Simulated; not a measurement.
Crystal: CsRe.

```
Cs Re
1.0
     0.00000    3.42230    3.42230
     3.42230    0.00000    3.42230
     3.42230    3.42230    0.00000
Cs Re
1 1
Direct
  0.25000 0.25000 0.25000
  0.50000 0.50000 0.50000
```

The cell was built by a generator and needn't be a form met in nature.

Base run:

```yaml
Program: an electronic-structure code
Functional: BLYP
Potentials_or_basis: built-in PAW
Cutoff: 420 eV
Density_cutoff: 1680 eV
k_mesh: 7 × 7 × 7
Occupations: fermi-dirac, width 0.05 eV
Spin: no spin polarisation
```

Its results: band gap on the k mesh none (metal or under the smearing width); pressure 1.5 GPa.

Question: The run is repeated on the same cell with these changes: functional from BLYP to revPBE. What comes out?

Answer: Band gap on the k mesh none (metal or under the smearing width); pressure -0.6 GPa.

Caveats: the potentials were made for another functional, which shifts forces and pressure; the PAW data sets come from PBE, with cores solved anew for the run's functional, which leaves a small shift of forces and pressure.

Not every run made on this cell is shown here.

Wall times with 2 atoms in the input: BLYP band structure, 5.3 s; revPBE band structure, 7.5 s. They ran on 2 threads of Arm Neoverse V2. Each time covers all that its run computed. The hosts were shared, and the program was a development build.
